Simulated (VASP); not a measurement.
# SnO₂: relaxation of the cell

SnO₂, P6_3/mmc (no. 194), 6 atoms in the cell. VdW-DF-cx; PAW potentials Sn_d, O (PBE set).

What the run is for: cell; Relaxation passes: 2.

## Input

INCAR.step1:
```
SYSTEM = SnO2
GGA = CX
LUSE_VDW = .True.
AGGAC = 0.0
ISMEAR = 0
SIGMA = 0.03
LWAVE = .False.
LCHARG = .False.
NSW = 80
PREC = Accurate
LASPH = .True.
LREAL = .False.
ALGO = Normal
EDIFF = 1E-6
NELM = 120
GGA_COMPAT = .False.
IBRION = 2
ISIF = 3
EDIFFG = -0.005
NELMIN = 4
ENCUT = 840
EFERMI = MIDGAP
KPAR = 8
POTIM = 0.5
```

INCAR.step3, as INCAR.step1 but for:
```
- NSW = 80
- IBRION = 2
- ISIF = 3
- EDIFFG = -0.005
- NELMIN = 4
- POTIM = 0.5
+ ISIF = 2
```

KPOINTS:
```
Automatic mesh
0
Gamma
  10 10 3
  0 0 0
```

POSCAR.step1:
```
SnO2
1.0
    3.2625635943      0.0000000000      0.0000000000
   -1.6312817972      2.8254629542      0.0000000000
    0.0000000000      0.0000000000     10.8974061961
Sn O
2 4
Direct
    0.0000000000      0.0000000000      0.0000000000
    0.0000000000      0.0000000000      0.5000000000
    0.3333333333      0.6666666667      0.9058620000
    0.3333333333      0.6666666667      0.5941380000
    0.6666666667      0.3333333333      0.0941380000
    0.6666666667      0.3333333333      0.4058620000
```

Commands (each step's output is kept before the next begins):
```
cat potpaw_PBE.64/Sn_d/POTCAR potpaw_PBE.64/O/POTCAR > POTCAR
cp INCAR.step1 INCAR
cp POSCAR.step1 POSCAR
mpirun -np 8 vasp_std > vasp.out
cp CONTCAR POSCAR
mpirun -np 8 vasp_std > vasp.out
cp CONTCAR POSCAR
cp INCAR.step3 INCAR
mpirun -np 8 vasp_std > vasp.out
```

## Result

- Volume (A^3): 93.857
- Pressure left (GPa): 0.02
- Ionic steps: 30
- SCF steps in all: 207

Ionic steps, the passes one after another, each with its plane waves set up anew:

| Step | Energy (eV) | Largest force (eV/A) | Volume (A^3/atom) | Pressure (GPa) | SCF steps |
|---|---|---|---|---|---|
| 1 | -23.84495 | 0.4767 | 16.7425 | -6.32 | 14 |
| 2 | -23.75943 | 0.9372 | 15.1898 | 10.22 | 10 |
| 3 | -23.95032 | 0.0634 | 16.0499 | -0.17 | 9 |
| 4 | -23.95035 | 0.0758 | 16.0363 | -0.03 | 5 |
| 5 | -23.95115 | 0.0457 | 16.0162 | -0.05 | 6 |
| 6 | -23.95146 | 0.0174 | 15.9972 | -0.05 | 6 |
| 7 | -23.95147 | 0.0120 | 15.9932 | -0.03 | 4 |
| 8 | -23.95181 | 0.0041 | 15.9790 | -0.15 | 6 |
| 9 | -23.95246 | 0.0188 | 15.9364 | -0.42 | 7 |
| 10 | -23.95202 | 0.0645 | 15.8504 | -0.94 | 8 |
| 21 | -23.95417 | 0.0127 | 15.6834 | 0.01 | 4 |
| 22 | -23.95418 | 0.0096 | 15.6844 | 0.01 | 4 |
| 23 | -23.95419 | 0.0002 | 15.6872 | -0.04 | 5 |
| 24 | -23.95235 | 0.0007 | 15.6872 | -0.07 | 14 |
| 25 | -23.95235 | 0.0110 | 15.6723 | 0.06 | 5 |
| 26 | -23.95236 | 0.0062 | 15.6789 | -0.00 | 5 |
| 27 | -23.95236 | 0.0067 | 15.6783 | 0.00 | 4 |
| 28 | -23.95237 | 0.0056 | 15.6739 | 0.03 | 4 |
| 29 | -23.95239 | 0.0049 | 15.6635 | 0.04 | 5 |
| 30 | -23.95240 | 0.0023 | 15.6428 | 0.01 | 6 |

The volume after each pass is 15.6872, 15.6428 A^3/atom.

VASP 6.6.1 took 2444 s on 8 cores (AMD EPYC 7R13 (Zen 3)), a shared host.
